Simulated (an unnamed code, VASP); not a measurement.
**One calculation of Ni, two programs**

The input INCAR:

```
SYSTEM = Ni
PREC = Accurate ; ENCUT = 520
EDIFF = 1E-6 ; ISMEAR = 0
SIGMA = 0.05 ; LREAL = .False.
LASPH = .True. ; NELM = 80
ALGO = Normal ; ISIF = 2
LWAVE = .False. ; LCHARG = .False.
GGA = PE ; NBANDS = 17
```

File KPOINTS:

```
regular mesh
0
Gamma
  20 20 10
  0 0 0
```

The input POSCAR:

```
Ni
1.0
    2.4835117988      0.0000000000      0.0000000000
   -1.2417558994      2.1507843084      0.0000000000
    0.0000000000      0.0000000000      4.0896851390
Ni
2
Direct
    0.3333333333      0.6666666667      0.7500000000
    0.6666666667      0.3333333333      0.2500000000
```

Input for the unnamed code:

```yaml
crystal:
  lattice:
    - [2.4835117988, 0.0, 0.0]
    - [-1.2417558994, 2.1507843084, 0.0]
    - [0.0, 0.0, 4.089685139]
  atoms:
    - { symbol: Ni, position: [0.3333333333, 0.6666666667, 0.75] }
    - { symbol: Ni, position: [0.6666666667, 0.3333333333, 0.25] }
basis:
  ecutwfc: 420
  ecutrho_ratio: 4
kpoints:
  mp_grid: { grid: [20, 20, 10] }
hamiltonian:
  xc: pbe
scf:
  occupations: { method: gaussian, width: 0.05 }
output:
  forces: true
  stress: true
  eigenvalues: true
```

Alike in both runs: task single point; functional PBE; k mesh 20 × 20 × 10; occupations gaussian, width 0.05 eV; no spin polarisation.

|  | VASP | unnamed code |
| --- | --- | --- |
| version | VASP 6.6.1 | unnamed code |
| potentials or method | VASP PAW PBE potentials, release 64 (Ni) | scalar-relativistic, plane waves, PAW |
| plane-wave cutoff (eV) | 520 | 420 |
| valence electrons in the cell | 20 | 36 |

The unnamed code gave:

```
pressure (GPa)                                  : -1.2
largest component of the traceless stress (GPa) : 0.77
```

Question: Which values does VASP return?

Answer: Pressure (GPa): -1.1; largest component of the traceless stress (GPa): 0.68.

The two sets of potentials don't hold the same shells in valence.

Caveats: the run has no spin polarisation. Spin polarisation is off, so any magnetic state and its effect on volume and gap are missing.
